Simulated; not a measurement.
# Structure relaxation of NbTe2

All numbers below come from DFT PBE, scalar-relativistic, plane waves, PAW. Cutoff 420 eV, Γ-centred k mesh, Gaussian smearing, no spin polarisation in the final step.

NbTe2 was placed on the rutile structure type (P4_2/mnm, No. 136), with Nb in place of Ti, Te in place of O, at a guessed volume.

```
Nb Te
1.0
     6.49986    0.00000    0.00000
     0.00000    6.49986    0.00000
     0.00000    0.00000    4.18656
Nb Te
2 4
Direct
  0.00000 0.00000 0.00000
  0.50000 0.50000 0.50000
  0.30600 0.30600 0.00000
  0.19400 0.80600 0.50000
  0.69400 0.69400 0.00000
  0.80600 0.19400 0.50000
```

Cell and atoms relax at zero pressure; the relaxation can't lower the symmetry of the start. After a coarse first stage the cell is made exact in the group found at 0.06 Å.

Formation energies are uncorrected and refer to the elements' standard structures at the same level.

Problem. Which crystal results?

Solution. It keeps P4_2/mnm (No. 136). The result has the rutile structure. Conventional cell: a = 6.898 Å, c = 3.664 Å. Nb has 6 Te at 2.76–2.82 Å; around Te lie 3 Nb at 2.76–2.82 Å.

Space group P4_2/mnm (No. 136). a = 6.898 Å, b = 6.898 Å, c = 3.664 Å, α = 90.00°, β = 90.00°, γ = 90.00°
```json
{"atom": "Nb", "site": "2a", "symmetry": "m.mm", "x": "0.0000", "y": "0.0000", "z": "0.0000"}
{"atom": "Te", "site": "4f", "symmetry": "m.2m", "x": "0.2889", "y": "0.2889", "z": "0.0000"}
```

Problem. What are its volume, energy, density and gap?

Solution. The volume per atom is 29.06 Å³, the density is 6.63 g/cm³ and the energy over the elements is -0.25 eV/atom. The gap on the 6×6×10 mesh is 0 eV (a metal).

The final run used a 6×6×10 mesh on its 6-atom cell and 0.10 eV smearing. For metals, differences of a few meV/atom aren't resolved. Spin–orbit coupling is left out. A structure relaxed within its symmetry needn't be a true minimum.

Cost: 4 runs of about 5.6 core-minutes in all, on Arm Neoverse V1 (shared hosts).